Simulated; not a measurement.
**NaFeO2-type KEuS2**

Computed with an electronic-structure code (plane waves, PAW): PBEsol+U, U_eff = 8.0 eV (Dudarev form) on Eu f, fully localised double counting, collinear spin, scalar-relativistic, 420 eV, PAW set soft_2 (made for PBE), 6×6×6 mesh, Gaussian smearing of 0.05 eV.

```
K Eu S
1.0
     2.03378    1.17420    7.38339
    -2.03378    1.17420    7.38339
     0.00000   -2.34840    7.38339
K Eu S
1 1 2
Direct
  0.50000 0.50000 0.50000
  0.00000 0.00000 0.00000
  0.26670 0.26670 0.26670
  0.73330 0.73330 0.73330
```

The cell is an idealised prototype at the compound's measured volume; the real structure may be a distorted variant.

Cell and atoms stay fixed. Atoms count from 1 in the text and from 0 in parts of the program's output.

Two runs on this cell converged from different starts. The ends of their outputs, energies left out (λ are the eigenvalues of a shell's occupation matrix):

Run A:

```
Magnetization: 6.0000 μB (22.0000 up, 16.0000 down)
Absolute magnetization: 6.2489 μB (∫|ρ↑−ρ↓|, with the PAW one-centre terms)
Per-site moments (μB) at R_I (Å): [(-0.00212, 1.33184), (6.00204, 1.14415), (-0.05072, 1.14415), (-0.05072, 1.14415)]
Fermi energy:    6.609669 eV
--- Forces (eV/Å), atoms counted from 1 ---
  atom   1  K      0.00000000     0.00000000     0.00000000
  atom   2  Eu     0.00000000     0.00000000     0.00000000
  atom   3  S      0.00000000     0.01272741    -0.26053784
  atom   4  S      0.00000000    -0.01272741     0.26053784
--- Stress (GPa, compression-positive) ---
       -0.326041       0.000000       0.000000
        0.000000       0.133877      -0.051947
        0.000000      -0.051981      -0.562414
  P = ⅓ Tr σ = -0.2515 GPa (-2.515 kbar)
--- Löwdin populations: 4 sites ---
  site symbol       q [e]    m [muB]
     0      K      8.2419    -0.0010
     1     Eu     16.6688     6.0904
     2      S      6.4709    -0.0633
     3      S      6.4709    -0.0633
--- Occupation matrices: 1 shell (run DFT+U table (all-electron-ortho-atomic); ε = 2.00e-2, under-converged) ---
  Eu1 f_4F up     Tr n = 6.0230  λ = 0.049 0.995 0.995 0.995 0.996 0.996 0.996
  Eu1 f_4F dn     Tr n = 0.0372  λ = 0.000 0.003 0.003 0.004 0.008 0.009 0.010
```

Run B:

```
Magnetization: 6.0000 μB (22.0000 up, 16.0000 down)
Absolute magnetization: 6.3330 μB (∫|ρ↑−ρ↓|, with the PAW one-centre terms)
Per-site moments (μB) at R_I (Å): [(-0.00406, 1.33184), (6.03697, 1.14415), (-0.06436, 1.14415), (-0.06436, 1.14415)]
Fermi energy:    6.616997 eV
--- Forces (eV/Å), atoms counted from 1 ---
  atom   1  K      0.00000000     0.00000000     0.00000000
  atom   2  Eu     0.00000000     0.00000000     0.00000000
  atom   3  S      0.00000000     0.00000000    -0.15943784
  atom   4  S      0.00000000     0.00000000     0.15943784
--- Stress (GPa, compression-positive) ---
        0.189353       0.000000       0.000000
        0.000000       0.189353       0.000000
        0.000000       0.000000      -1.111324
  P = ⅓ Tr σ = -0.2442 GPa (-2.442 kbar)
--- Löwdin populations: 4 sites ---
  site symbol       q [e]    m [muB]
     0      K      8.2412    -0.0033
     1     Eu     16.6912     6.1452
     2      S      6.4619    -0.0882
     3      S      6.4619    -0.0882
--- Occupation matrices: 1 shell (run DFT+U table (all-electron-ortho-atomic); ε = 6.68e-4) ---
  Eu1 f_4F up     Tr n = 6.0638  λ = 0.089 0.996 0.996 0.996 0.996 0.996 0.996
  Eu1 f_4F dn     Tr n = 0.0359  λ = 0.000 0.003 0.003 0.003 0.008 0.008 0.012
```

Task: Which run lies higher in energy, by how much, and why?

Result: Run A, by 12.0 meV/atom. Run A has a gap of 0.61 eV and a whole-number cell moment of 6 μB, as a collinear insulator must have; run B has a gap of 0.60 eV and a whole-number cell moment of 6 μB, as a collinear insulator must have. Run A kept 4 symmetry operations, run B 12. Flag on run A: occupations loosely converged. Both fill the same number of orbitals in each spin, so they differ in which orbitals are filled. With J = 0 the Hubbard energy is (U/2) Σ λ(1 − λ), a penalty on fractional natural occupations. The sums Σ λ(1 − λ) over the cell's shells are 0.14 for run B and 0.11 for run A, which at U/2 = 4.00 eV give 0.57 and 0.44 eV per cell. The two differ by 0.13 eV, within U times the program's tolerance on the occupations (0.02), so the energy difference isn't parted into terms.

With one Eu ion in the cell, Eu moments can't oppose each other.

In the lower state the fixed cell carries forces up to 0.16 eV/Å; relaxing would change energies and could change the order of close states.

Run A started from: random orbitals: single harmonics, high spin, moments Eu2 6.00 μB, occupations held for 12 iterations. Run B started from atoms, default search, moments Eu2 6.00 μB. At this level the cell was started in 11 ways. Run B holds the lowest state found for this cell, which doesn't make it the ground state. Spin–orbit coupling is left out, although for these shells it is strong enough to reorder states. U wasn't fitted or computed for this material, so the results show what this U gives and needn't match the real solid. The program marks an occupation table as loosely converged. Gaps are Kohn–Sham gaps over the k-mesh alone and may be smaller between its points.

Time and hardware: 11 timed runs behind this (inputs of 4 atoms) took 3.5 to 93 s of wall time each (median 19 s), on 4 threads of AMD EPYC 9R45 (Zen 5). Launch command: `dft run input.yaml --threads 4 --pin off --max-ram 6144MiB --backend cpu --events-out ev --progress --plain --runs-dir out`. The hosts were shared with other jobs. The program was a development build.
